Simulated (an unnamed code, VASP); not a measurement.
**Si (amorphous Si) in two plane-wave programs**

Aim: how closely do two programs agree when they are given the same cell, functional and k mesh? Of the first pair: The cell is taken from a series of runs on this material, whose earlier steps may have relaxed, scaled, displaced or heated it; both programs get it as it stands.

Method: plane waves, with VASP 6.6.1 beside it; PBEsol, in the unnamed code.

**1. Starting point**

The cell holds 100 atoms: 100 Si. Cell: a = 12.727 Å, b = 12.727 Å, c = 12.727 Å, α = 90.0°, β = 90.0°, γ = 90.0°. As first built, before any earlier steps moved the atoms or strained the cell (in the runner's words): 100 atoms (100 Si) placed at random at 2.26 g/cm^3, melted at 2500 K for 10 ps at fixed volume with the EDIP (Justo, Bazant, Kaxiras, Bulatov and Yip, Phys. Rev. B 58, 2539 (1998)). Quenched from 2500 K to 700 K at 500 K/ps and fixed volume, annealed at 700 K for 50 ps, held 5 ps.

**2. The unnamed code: single point, PBEsol, pair 1**

The unnamed code runs on its PAW soft_1 files.

With cell and atoms fixed, the geometry can't cause a difference; cores, projectors, grids and the points listed under the comparison can.

The input, input.yaml:

```yaml
crystal:
  lattice:
    - [12.7275, 0.0, 0.0]
    - [0.0, 12.7275, 0.0]
    - [0.0, 0.0, 12.7275]
  atoms:
    - { symbol: Si, position: [0.63766, 0.36053, 0.6339] }
    - { symbol: Si, position: [0.68604, 0.11519, 0.72643] }
    - { symbol: Si, position: [0.17468, 0.63856, 0.27994] }
    - { symbol: Si, position: [0.15041, 0.36638, 0.40521] }
    - { symbol: Si, position: [0.76297, 0.65288, 0.94255] }
    - { symbol: Si, position: [0.07626, 0.33436, 0.71234] }
    - { symbol: Si, position: [0.59077, 0.24704, 0.21571] }
    - { symbol: Si, position: [0.0761, 0.84058, 0.10534] }
    - { symbol: Si, position: [0.02313, 0.5449, 0.03905] }
    - { symbol: Si, position: [0.55503, 0.99529, 0.53145] }
    - { symbol: Si, position: [0.42397, 0.60952, 0.35348] }
    - { symbol: Si, position: [0.81042, 0.38319, 0.85508] }
    - { symbol: Si, position: [0.07527, 0.45578, 0.54581] }
    - { symbol: Si, position: [0.69997, 0.54184, 0.6576] }
    - { symbol: Si, position: [0.50184, 0.5152, 0.12316] }
    - { symbol: Si, position: [0.75446, 0.16826, 0.40931] }
    - { symbol: Si, position: [0.28697, 0.18545, 0.9147] }
    - { symbol: Si, position: [0.90155, 0.47372, 0.46216] }
    - { symbol: Si, position: [0.83322, 0.55437, 0.09323] }
    - { symbol: Si, position: [0.6469, 0.32289, 0.45177] }
    - { symbol: Si, position: [0.15632, 0.88536, 0.41262] }
    - { symbol: Si, position: [0.05963, 0.73795, 0.74448] }
    - { symbol: Si, position: [0.68832, 0.72614, 0.2153] }
    - { symbol: Si, position: [0.17837, 0.68377, 0.61869] }
    - { symbol: Si, position: [0.87176, 0.54723, 0.63865] }
    - { symbol: Si, position: [0.08804, 0.02992, 0.79588] }
    - { symbol: Si, position: [0.96171, 0.46268, 0.77476] }
    - { symbol: Si, position: [0.7411, 0.47185, 0.36132] }
    - { symbol: Si, position: [0.60324, 0.57615, 0.27903] }
    - { symbol: Si, position: [0.82106, 0.37343, 0.03769] }
[... 64 atom lines left out ...]
    - { symbol: Si, position: [0.51016, 0.45675, 0.84522] }
    - { symbol: Si, position: [0.73104, 0.0484, 0.55637] }
    - { symbol: Si, position: [0.79061, 0.09158, 0.88338] }
    - { symbol: Si, position: [0.6562, 0.84975, 0.88782] }
    - { symbol: Si, position: [0.48332, 0.9674, 0.35146] }
    - { symbol: Si, position: [0.10296, 0.08203, 0.10703] }
kpoints:
  mp_grid: { grid: [1, 1, 1] }
hamiltonian:
  xc: pbesol
  pseudopotentials: { kind: paw, paw: { folder: soft_1 }, xc_functional: pbe }
scf:
  occupations: { method: fermi_dirac, width: 0.05 }
output:
  forces: true
```

Run with:

```console
dft run input.yaml --threads 4 --pin off --max-ram 8192MiB --backend cpu --events-out ev --progress --plain --runs-dir out
```

Numbers of over 12 decimals in the logs are rounded to 6 here.

The log of the run:

```text
Engine: dft, aarch64-unknown-linux-gnu
Pseudopotentials: kind: paw
Pseudopotential: Si, paw, valence charge 4, recommended cutoff 420 eV (normal), soft_1/Si.paw
Functional definition: PBEsol
  exchange = pbesol_x
  correlation = pbesol_c
Crystal: 100 atoms, lattice volume = 2061.718 Å³
Basis set: ecut = 420 eV, 40339 PW (Γ), exchange–correlation on 180×180×180 points (8 copies of the dense FFT grid, shifted against one another)
Bands: 300, of which v1, the nominal top of the filled ones, is band 200 counted from 1 (199 counted from 0)
Symmetry: 1 space group operations
Space group: P1 (ITA 1), of the structure as read, at distance tolerance 1.3e-4 Å
k-points: 1
Non-local potential: Si, projectors of the file, l = 0: 2, l = 1: 2, l = 2: 1
PAW form: soft (Blöchl's): semilocal exchange-correlation on the pseudo side does not see the compensation charge
PAW frozen core: Si, regenerated for the run's functional, and the local potential with it (the file was generated under x = pbe(κ = 0.804, μ = 0.219515), c = pbe(β = 0.066725))
PAW one-centre angular grid: Si, 110 points (default); XC on 64 Gauss nodes
Initial density: superposition of atomic densities (chi_scale 0.1, normalization cell)
Initial wavefunctions: pseudopotential atomic-orbital guess
Functional: x = pbesol(κ = 0.804, μ = 0.123457), c = pbesol(β = 0.046)
SCF iter   1: F=—  HF=-62122.370276 eV  |F-HF|=—  |Δ(HF+E_count)|=         —  Δρ=3.85e-2  dr2=3.80e1  ethr=3.10e-3  ⟨swp⟩=6.0  Hψ=1471  notcnv=0  defer=55
preconditioner: auto → Resta (q_TF=auto, 2.076 Å⁻¹)  ε∞=5.7  [insulator: Δε(μ)=0.126 eV  Ē_g=7.524 eV  σ=0.050 eV  W_gap=0.56  n_scr=304 (ndim 8)  ℏωp=16.4 eV  f_vac=0.001  D(μ)=19.72/eV (n_scr^D=80)  ε∞_Penn≈5.7]
SCF iter   2: F=—  HF=-62115.207088 eV  |F-HF|=—  |Δ(HF+E_count)|=    7.16e0  Δρ=2.16e-2  dr2=1.11e1  ethr=3.10e-3  ⟨swp⟩=2.0  Hψ=365  notcnv=0  defer=65
preconditioner: auto → Kerker (q_TF=auto, 2.076 Å⁻¹)  [metal: Δε(μ)=0.095 eV  Ē_g=7.459 eV  σ=0.050 eV  W_gap=0.44  n_scr=304 (ndim 8)  ℏωp=16.4 eV  f_vac=0.001  D(μ)=23.16/eV (n_scr^D=92)]
SCF iter   3: F=—  HF=-62112.220901 eV  |F-HF|=—  |Δ(HF+E_count)|=    2.99e0  Δρ=2.85e-3  dr2=7.62e-1  ethr=2.78e-3  ⟨swp⟩=4.0  Hψ=469  notcnv=0  defer=67
SCF iter   4: F=—  HF=-62112.197971 eV  |F-HF|=—  |Δ(HF+E_count)|=   2.29e-2  Δρ=1.11e-3  dr2=9.08e-2  ethr=1.90e-4  ⟨swp⟩=4.0  Hψ=398  notcnv=0  defer=67
SCF iter   5: F=—  HF=-62112.191117 eV  |F-HF|=—  |Δ(HF+E_count)|=   6.85e-3  Δρ=3.80e-4  dr2=1.54e-2  ethr=2.27e-5  ⟨swp⟩=3.0  Hψ=426  notcnv=0  defer=67
SCF iter   6: F=—  HF=-62112.196893 eV  |F-HF|=—  |Δ(HF+E_count)|=   5.78e-3  Δρ=1.31e-4  dr2=2.42e-3  ethr=3.84e-6  ⟨swp⟩=2.0  Hψ=355  notcnv=0  defer=67
SCF iter   7: F=—  HF=-62112.198218 eV  |F-HF|=—  |Δ(HF+E_count)|=   1.33e-3  Δρ=5.11e-5  dr2=4.54e-4  ethr=6.06e-7  ⟨swp⟩=2.0  Hψ=358  notcnv=0  defer=67
SCF iter   8: F=—  HF=-62112.198437 eV  |F-HF|=—  |Δ(HF+E_count)|=   2.19e-4  Δρ=2.33e-5  dr2=5.82e-5  ethr=1.13e-7  ⟨swp⟩=2.0  Hψ=434  notcnv=0  defer=67
SCF iter   9: F=—  HF=-62112.198348 eV  |F-HF|=—  |Δ(HF+E_count)|=   8.87e-5  Δρ=8.05e-6  dr2=6.68e-6  ethr=1.46e-8  ⟨swp⟩=2.0  Hψ=427  notcnv=0  defer=67
SCF iter  10: F=—  HF=-62112.198351 eV  |F-HF|=—  |Δ(HF+E_count)|=   2.55e-6  Δρ=2.76e-6  dr2=9.29e-7  ethr=1.67e-9  ⟨swp⟩=2.0  Hψ=367  notcnv=0  defer=67
SCF iter  11: F=—  HF=-62112.198351 eV  |F-HF|=—  |Δ(HF+E_count)|=   4.06e-7  Δρ=1.10e-6  dr2=1.48e-7  ethr=2.32e-10  ⟨swp⟩=2.0  Hψ=375  notcnv=0  defer=67
SCF iter  12: F=-62112.198351 eV  HF=-62112.198351 eV  |F-HF|=1.20e-9  |Δ(HF+E_count)|=   6.88e-8  Δρ=3.92e-7  dr2=1.79e-8  ethr=2.50e-11  ⟨swp⟩=4.0  Hψ=861  notcnv=0
SCF 1 converged in 12 iterations: F = -62112.198351 eV  dr2 = 1.79e-8
  greatest PAW one-centre occupation: 0.672 electrons in one spin orbital (limit 2), on the Si atom at site 55 (counted from 0), in its partial waves of l = 0
SCF converged after 12 iterations
Free energy (F): -62112.198351 eV
Harris-Foulkes:  -62112.198351 eV  (|F-HF|=1.20e-9)
Internal energy: -62111.985337 eV  (E = F + TS)
E sigma→0 (E₀):  -62112.091844 eV
Entropy (-TS):   -0.213014 eV (-2.130 meV/atom)
Fermi energy:    6.010465 eV
--- Per-component energies (eV) ---
  E_band       = 359.510558
  E_kinetic    = 3978.376350
  E_local      = -3137.962102  (includes V_loc(G=0)·N_el)
  E_nonlocal   = 2263.905376
  E_hartree    = 1064.704418
  E_xc         = -5562.112273
  E_vxc        = -4739.700670  (∫ρ·V_xc dr)
  E_paw        = -49748.045413  (= ΣΔE_a)
  E_vpaw       = -134.520483  (= ΣTr[D̂ρ^β])
  E_aug_tail   = 0.003850  (compensation charges beyond the density's cutoff)
  E_ewald      = -10974.011612
  E_core_change = 3.156070  (= ΣΔE_core)
  E_smearing   = -0.213014  (= −TS)
  E_closure    = 0.000000  (closes the sum)
  Σ components = -62112.198351   (vs F -62112.198351, Δ=0.00e0)
--- Forces (eV/Å), atoms counted from 1 ---
  atom   1  Si     0.07548930     0.97596508    -0.55549122
  atom   2  Si     0.59094607     0.31250419     0.28749922
  atom   3  Si    -0.41545814    -0.68418486     0.88564918
  atom   4  Si     1.06020393    -0.08602854    -0.72817898
  atom   5  Si     0.01299350    -0.10715633     1.14902227
  atom   6  Si    -0.06816588    -0.48954799    -0.36807108
  atom   7  Si     0.37231112     0.58607760    -0.52530201
  atom   8  Si    -0.31439863     1.96309338    -0.07302404
  atom   9  Si    -0.39504137    -0.43977730    -0.13534201
  atom  10  Si    -0.20474024     0.03540658    -0.30165186
  atom  11  Si     0.37809781    -0.64810236    -2.19981140
  atom  12  Si    -0.23423503     1.12772464    -0.53687341
  atom  13  Si     0.07724325    -0.35972388     0.27873696
  atom  14  Si    -2.55365286    -0.33471554     0.70683008
  atom  15  Si    -0.10006202    -0.42378425     0.51785032
  atom  16  Si     0.01740464     0.35788840     0.49112764
  atom  17  Si    -0.26765201     0.84180249    -1.05255986
  atom  18  Si     0.01870812    -0.40131853     1.02032910
  atom  19  Si     0.90798394    -0.01530645    -0.67843687
  atom  20  Si     0.60711471     0.37254813    -0.35110698
  atom  21  Si     0.41727319     1.03655128    -0.87277025
  atom  22  Si     0.61668951     0.86256011     0.96680593
  atom  23  Si     0.16213959     1.11128468     0.31508489
  atom  24  Si     0.85838496    -0.59460185    -0.27873192
[...]
atom  93  Si     0.26942820    -0.10691264    -0.56727397
  atom  94  Si     0.24543613     0.36549679     0.30249173
  atom  95  Si    -0.51598782     1.31135619     1.59800694
  atom  96  Si    -0.07811717    -0.31348235     0.18605841
  atom  97  Si    -0.01101743    -0.22683353     0.42946484
  atom  98  Si     0.24118926     0.21794957     0.61039549
  atom  99  Si    -0.22757188    -0.41303767    -0.21046805
  atom 100  Si    -0.72965658     0.37720126    -0.81717156
  max |Σ_I F_I| component: 1.11e-5 eV/Å
```

The job ended after 22 s (4 threads of Arm Neoverse V1, shared host; peak memory 2 GiB).

In the SCF lines HF is the Harris–Foulkes energy and dr2 the Hartree energy of the density residual, in eV; the loop may stop once dr2 is under the threshold and the program's other checks hold. Hψ counts applications of the Hamiltonian.

**3. VASP: single point, PBEsol, pair 1**

The same cell, functional, mesh and smearing now go to VASP, with its own data sets.

Lines of VASP's logs that name or quote its potential files are left out.

The input, INCAR:

```
SYSTEM = Si
PREC = Accurate
ENCUT = 400
EDIFF = 1E-06
NELM = 120
ISMEAR = -1
SIGMA = 0.05
LREAL = Auto
ALGO = Normal
GGA = PS
NBANDS = 272
LORBIT = 11
LWAVE = .FALSE.
LCHARG = .FALSE.
ISIF = 2
LASPH = .TRUE.
GGA_COMPAT = .FALSE.
NCORE = 2
```

The input, POSCAR:

```
Si
1.0
   12.7275000000      0.0000000000      0.0000000000
    0.0000000000     12.7275000000      0.0000000000
    0.0000000000      0.0000000000     12.7275000000
Si
100
Direct
    0.6376600000      0.3605300000      0.6339000000
    0.6860400000      0.1151900000      0.7264300000
    0.1746800000      0.6385600000      0.2799400000
    0.1504100000      0.3663800000      0.4052100000
    0.7629700000      0.6528800000      0.9425500000
    0.0762600000      0.3343600000      0.7123400000
    0.5907700000      0.2470400000      0.2157100000
    0.0761000000      0.8405800000      0.1053400000
    0.0231300000      0.5449000000      0.0390500000
    0.5550300000      0.9952900000      0.5314500000
    0.4239700000      0.6095200000      0.3534800000
    0.8104200000      0.3831900000      0.8550800000
    0.0752700000      0.4557800000      0.5458100000
    0.6999700000      0.5418400000      0.6576000000
    0.5018400000      0.5152000000      0.1231600000
    0.7544600000      0.1682600000      0.4093100000
    0.2869700000      0.1854500000      0.9147000000
    0.9015500000      0.4737200000      0.4621600000
    0.8332200000      0.5543700000      0.0932300000
    0.6469000000      0.3228900000      0.4517700000
    0.1563200000      0.8853600000      0.4126200000
    0.0596300000      0.7379500000      0.7444800000
    0.6883200000      0.7261400000      0.2153000000
    0.1783700000      0.6837700000      0.6186900000
    0.8717600000      0.5472300000      0.6386500000
    0.0880400000      0.0299200000      0.7958800000
    0.9617100000      0.4626800000      0.7747600000
    0.7411000000      0.4718500000      0.3613200000
    0.6032400000      0.5761500000      0.2790300000
    0.8210600000      0.3734300000      0.0376900000
[... 64 atom lines left out ...]
    0.5101600000      0.4567500000      0.8452200000
    0.7310400000      0.0484000000      0.5563700000
    0.7906100000      0.0915800000      0.8833800000
    0.6562000000      0.8497500000      0.8878200000
    0.4833200000      0.9674000000      0.3514600000
    0.1029600000      0.0820300000      0.1070300000
```

The input, KPOINTS:

```
Automatic mesh
0
Gamma
1 1 1
0 0 0
```

The projector-augmented-wave data sets are Si (PBE family, release 64).

Run with:

```console
mpirun -np 8 vasp_gam
```

The log of the run:

```text
[banner, memory and clock lines left out]
running    8 mpi-ranks, on    1 nodes
[...]
|                                                                             |
|               ----> ADVICE to this user running VASP <----                  |
|                                                                             |
|     You enforced a specific xc type in the INCAR file but a different       |
|     [... a line on the potential file left out ...]
|     I HOPE YOU KNOW WHAT YOU ARE DOING!                                     |
|                                                                             |

 LDA part: xc-table for (Slater+PW92), standard interpolation
 POSCAR, INCAR and KPOINTS ok, starting setup
[...]
entering main loop
       N       E                     dE             d eps       ncg     rms          rms(c)
DAV:   1     0.164463491656E+04    0.16446E+04   -0.14797E+05   544   0.105E+03
DAV:   2    -0.331244519181E+03   -0.19759E+04   -0.18515E+04   688   0.194E+02
DAV:   3    -0.540866088313E+03   -0.20962E+03   -0.20085E+03   696   0.562E+01
DAV:   4    -0.547799109003E+03   -0.69330E+01   -0.68480E+01   656   0.121E+01
[...]
DAV:  17    -0.537568709885E+03   -0.39739E-05   -0.33615E-06   576   0.236E-03    0.190E-03
DAV:  18    -0.537568711097E+03   -0.12123E-05   -0.97341E-07   408   0.134E-03    0.884E-04
DAV:  19    -0.537568711409E+03   -0.31150E-06   -0.55272E-07   416   0.958E-04
   1 F= -.53756871E+03 E0= -.53746225E+03  d E =-.212931E+00
```

Hardware: 8 MPI ranks of AMD EPYC 9R45 (Zen 5), shared host.

Parts of OUTCAR (step 3):

```text
  FREE ENERGIE OF THE ION-ELECTRON SYSTEM (eV)
  ---------------------------------------------------
  free  energy   TOTEN  =      -537.5687114089 eV

  energy  without entropy=     -537.3557801031  energy(sigma->0) =     -537.46224576
```

The gap is under twice the smearing width, so the edge states are partly filled and the run can't tell a small gap from a semimetal.

**4. Differences**

Known differences besides the potentials themselves: the cutoff is 420 eV in the unnamed code and 400 eV in VASP (PREC = Accurate, projectors in real space); the unnamed code makes its cores anew for this functional, VASP keeps those of its PBE data sets. Total energies have different zeros and are not compared.

Forces on 10 of the 100 atoms, those with the largest forces and the largest differences (eV/Å; atoms numbered as in POSCAR):

```csv
atom,"unnamed code x, y, z","VASP x, y, z"
Si6,"-0.068, -0.490, -0.368","-0.057, -0.493, -0.368"
Si8,"-0.314, 1.963, -0.073","-0.316, 1.964, -0.071"
Si11,"0.378, -0.648, -2.200","0.377, -0.650, -2.201"
Si14,"-2.554, -0.335, 0.707","-2.559, -0.332, 0.702"
Si25,"1.668, -0.093, -0.814","1.675, -0.090, -0.817"
Si40,"-0.200, 0.084, -1.138","-0.206, 0.093, -1.146"
Si48,"-1.040, -1.417, -0.656","-1.037, -1.417, -0.658"
Si59,"-0.348, -0.350, 0.671","-0.359, -0.350, 0.680"
Si75,"0.998, -0.165, -1.783","0.995, -0.171, -1.782"
Si95,"-0.516, 1.311, 1.598","-0.515, 1.315, 1.600"
```

The forces differ by 3.8 meV/Å r.m.s., which is 0.6 % of the r.m.s. force of 0.685 eV/Å (both taken over all components).

(Continued in part 2 of 3.)

[Lines on the potential files, build, host, timing and source positions are cut from VASP's logs without a mark.]

[Logs are printed without paths, hosts, clocks, repeated set-up lines and the standing remarks that a program may print on its own settings, such as how far it seeks lower states.]

[Hosts, paths, dates, database ids (printed as entryN), source tags and the programs' standing remarks are cut or masked in the printed files.]

[VASP runs that did not converge can be left out without a line of their own.]
